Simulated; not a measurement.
The calculation used DFT PBE, scalar-relativistic, plane waves, PAW. All cells share a 420 eV cutoff and Γ-centred k meshes spaced at most about 0.3 Å⁻¹ (about 0.25 or finer for metals, 2π included). No spin polarisation in the final relaxations.

Each of these unrelaxed guesses is relaxed in cell and atoms within its symmetry. A guess keeps its type if space group and coordination stay and the shape of the cell changes little (axis ratios within about 15 %, angles within 6°); the volume may change.

1. Zn5O

```
Zn O
1.0
     5.02624    0.00000    0.00000
     0.00000    5.02624    0.00000
     0.00000    0.00000    3.90930
Zn O
5 1
Direct
  0.28031 0.28031 0.50000
  0.71969 0.71969 0.50000
  0.28031 0.71969 0.50000
  0.71969 0.28031 0.50000
  0.00000 0.00000 0.50000
  0.50000 0.50000 0.00000
```

2. NaH4

```
Na H
1.0
     1.71740   -2.67557    0.00000
     1.71740    2.67557    0.00000
    -0.04029    0.00000    5.13846
Na H
1 4
Direct
  0.90745 0.09255 0.50000
  0.52866 0.47134 0.50000
  0.60849 0.27059 0.29146
  0.72941 0.39151 0.70854
  0.32898 0.67102 0.50000
```

3. Mg2Zn3O5

```
Mg Zn O
1.0
     1.63352    0.94311   13.33760
    -1.63352    0.94311   13.33760
     0.00000   -1.88622   13.33760
Mg Zn O
2 3 5
Direct
  0.90000 0.90000 0.90000
  0.10000 0.10000 0.10000
  0.30000 0.30000 0.30000
  0.50000 0.50000 0.50000
  0.70000 0.70000 0.70000
  0.60000 0.60000 0.60000
  0.20000 0.20000 0.20000
  0.80000 0.80000 0.80000
  0.40000 0.40000 0.40000
  0.00000 0.00000 0.00000
```

4. Sn2SeS3

```
Sn Se S
1.0
     3.10552    1.79297    4.55588
    -3.10552    1.79297    4.55588
     0.00000   -3.58594    4.55588
Sn Se S
2 1 3
Direct
  0.62678 0.62678 0.62678
  0.37322 0.37322 0.37322
  0.00000 0.00000 0.00000
  0.00000 0.50000 0.00000
  0.50000 0.00000 0.00000
  0.00000 0.00000 0.50000
```

Task: Which guesses survive the relaxation?

Result: Guess 3 keeps its type.

```
guess  kept  start group  end group  V start (Å³/atom)  V end  b/a and c/a, end over start  nearest neighbours start  nearest neighbours end
    1    no       P4/mmm     P4/mmm               16.5   17.5                   1.00, 0.61               O 8, Zn 3/4             O 8, Zn 4/5
    2    no           C2       Fmmm                9.4    9.3                            -                 H 1, Na 6               H 2, Na 6
    3   yes         R-3m       R-3m               12.3    9.9                   1.00, 1.00           Mg 6, O 6, Zn 6         Mg 6, O 6, Zn 6
    4    no         R-3m       R-3m               25.4   25.6                   1.00, 0.65          S 6, Se 6, Sn 16         S 4, Se 6, Sn 3
```

Neighbours count within 15 % of an atom's shortest distance; end groups are read at 0.02 Å (0.05 Å in metals).

A magnetic state wasn't ruled out in cells without spin, among them NaH4 Fmmm. Cells relaxed within their symmetry can be saddle points.

In counts of neighbours, a slash parts the counts of unlike sites.

Time and hardware: 4 of the runs behind this (PBE cell relaxation; inputs of 5 to 10 atoms) needed 72 s to 15 min of wall time each, on 1 to 4 threads of Intel Xeon at 2.5 GHz (Skylake/Cascade Lake). Launch command of the longest: `dft run input.yaml --threads 1 --pin off --max-ram 2560MiB --backend cpu --events-out ev --progress --plain --runs-dir out`. The hosts were shared, so the times are rough. The program was a development build.
